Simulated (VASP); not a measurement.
Wanted: the native input for a VASP 6.6.1 run.

| Item | Value |
| --- | --- |
| Task | single point |
| Functional | r2SCAN |
| Dispersion | rVV10 |
| Potentials or basis | VASP PAW PBE potentials, release 64 (S, H) |
| Cutoff | 400 eV |
| k mesh | 1 × 1 × 1 |
| Occupations | gaussian, width 0.01 eV |
| Spin | no spin polarisation |
| Further INCAR settings | ALGO = Normal; EDIFF = 1e-06; NBANDS = 11; ISYM = 0 |

The structure of SH2 lies in POSCAR:

```
H2S                                     
1.0
   12.3255669104      0.0000000000      0.0000000000
    0.0000000000     12.8255669104      0.0000000000
    0.0000000000      0.0000000000     13.3255669104
  S               H             
     1     2
Selective dynamics
Direct
     0.5240426748000004    0.5082814983000006    0.4599902109999974   F   F   F
     0.5102518241443816    0.4295442893623183    0.5260118629981948   T   T   T
     0.4639902196582149    0.5735585309096710    0.5168398112758340   T   T   T
```

One way to write it, as run:

INCAR

```
SYSTEM = H2S
PREC = Accurate
ENCUT = 400
EDIFF = 1E-6
ISMEAR = 0
SIGMA = 0.01
LREAL = .False.
LASPH = .True.
NELM = 60
ALGO = Normal
ISIF = 2
LWAVE = .False.
LCHARG = .False.
METAGGA = R2SCAN
LMIXTAU = .True.
LUSE_VDW = .True.
IVDW_NL = 2
BPARAM = 11.95
CPARAM = 0.0093
NBANDS = 11
ISYM = 0
```

KPOINTS

```
Automatic mesh
0
Gamma
  1 1 1
  0 0 0
```

Potentials or basis: VASP PAW PBE potentials, release 64 (S, H).

Launch:

```sh
$ cat potpaw_PBE.64/S/POTCAR potpaw_PBE.64/H/POTCAR > POTCAR
$ mpirun -np 1 vasp_gam > vasp.out
```

Results of the run:

The largest force is 0.370 eV/Å and the gap between the frontier levels is 6.20 eV.

Caveat: the PAW data sets were made with another functional, which shifts forces and pressure a little.

It took 28 min on 1 thread of Intel(R) Xeon(R) Platinum 8488C (Sapphire Rapids), with other jobs on the host, peak memory 3.3 GiB.
